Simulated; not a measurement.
Computed with DFT PBE, scalar-relativistic, plane waves, PAW. All cells share a 420 eV cutoff and Γ-centred k meshes spaced at most about 0.3 Å⁻¹ (about 0.25 or finer for metals, 2π included). No spin polarisation.

These are static total energies at zero pressure.

Compare these two cells of Si₂As, each relaxed at this level.

A. Space group P4/mbm (No. 127), tetragonal, a = 6.651 Å, c = 2.539 Å. Si is surrounded by 3 Si at 2.41–2.54 Å and 2 As at 2.62 Å; around As lie 2 As at 2.54 Å and 4 Si at 2.62 Å.

B. Space group I4_1/amd (No. 141), tetragonal, a = 4.834 Å, c = 8.729 Å. Si is surrounded by 3 Si at 2.44–2.52 Å, 2 As at 2.59 Å and 1 As at 3.10 Å; As is surrounded by 4 Si at 2.59 Å.

**Question.** Which form is favoured at zero pressure, and by what margin per atom?

**Answer.** B is lower, by 78 meV/atom. A has space group P4/mbm (No. 127), 18.7 Å³/atom and no gap on its mesh; B has space group I4_1/amd (No. 141), 17.0 Å³/atom and no gap. Counting As atoms around Si (those within 1.25 times the shortest such distance or 1.15 times the sum of covalent radii, 1.27 where that leaves under three; a plus sign parts nearer from farther groups), A has Si 2 and B has Si 2+1. A holds Si–Si chains (shortest 2.41 Å) and As–As chains (shortest 2.54 Å); B holds Si–Si bonds in all directions (shortest 2.44 Å). The denser one is the lower, and pressure would at first widen the difference. Even the lower one lies +0.25 eV/atom against the reference forms of the elements (uncorrected), so neither is stable at this level. Both come from invented guesses.

Cells relaxed within their symmetry can be saddle points.
